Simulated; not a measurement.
Si (P6_3/mmc) at 2 levels of theory

One geometry, relaxed with PBE; plane waves with PAW potentials, scalar-relativistic. No spin polarisation. Gaps are the least over mesh and band path; pressure is positive in compression.

```cif
data_structure
_symmetry_space_group_name_H-M 'P 1'
_symmetry_Int_Tables_number 1
_cell_length_a 3.8619
_cell_length_b 3.8619
_cell_length_c 18.9895
_cell_angle_alpha 90.000
_cell_angle_beta 90.000
_cell_angle_gamma 120.000
_cell_volume 245.28
loop_
_atom_site_label
_atom_site_type_symbol
_atom_site_fract_x
_atom_site_fract_y
_atom_site_fract_z
_atom_site_occupancy
Si1 Si 0.00000 0.00000 0.81282 1
Si2 Si 0.00000 0.00000 0.31282 1
Si3 Si 0.33333 0.66667 0.97919 1
Si4 Si 0.66667 0.33333 0.47919 1
Si5 Si 0.33333 0.66667 0.64539 1
Si6 Si 0.66667 0.33333 0.14539 1
Si7 Si 0.00000 0.00000 0.68718 1
Si8 Si 0.00000 0.00000 0.18718 1
Si9 Si 0.33333 0.66667 0.85461 1
Si10 Si 0.66667 0.33333 0.35461 1
Si11 Si 0.33333 0.66667 0.52081 1
Si12 Si 0.66667 0.33333 0.02081 1
```

| level | cutoff (eV) | k mesh | gap (eV) | pressure (GPa) |
| --- | --- | --- | --- | --- |
| PBE | 420 | 12×12×2 | 0.60 | 0.0 |

What comes out on the same cell with LDA?

```csv
level,cutoff (eV),k mesh,gap (eV),pressure (GPa)
LDA,420,12×12×2,0.50,-3.4
```

The cell was found from a structure generator's guess, not taken from experiment.

Wall times with 12 atoms in the input, where recorded: PBE cell relaxation, 14 s; LDA single point, 30 s; PBE single point, 32 s. They ran on 4 threads of Arm Neoverse V1. Launch command: `dft run input.yaml --threads 4 --pin off --max-ram 8192MiB --backend cpu --events-out ev --progress --plain --runs-dir out`. Each time covers all that its run computed. The hosts were shared, so the times are rough. The program was a development build.
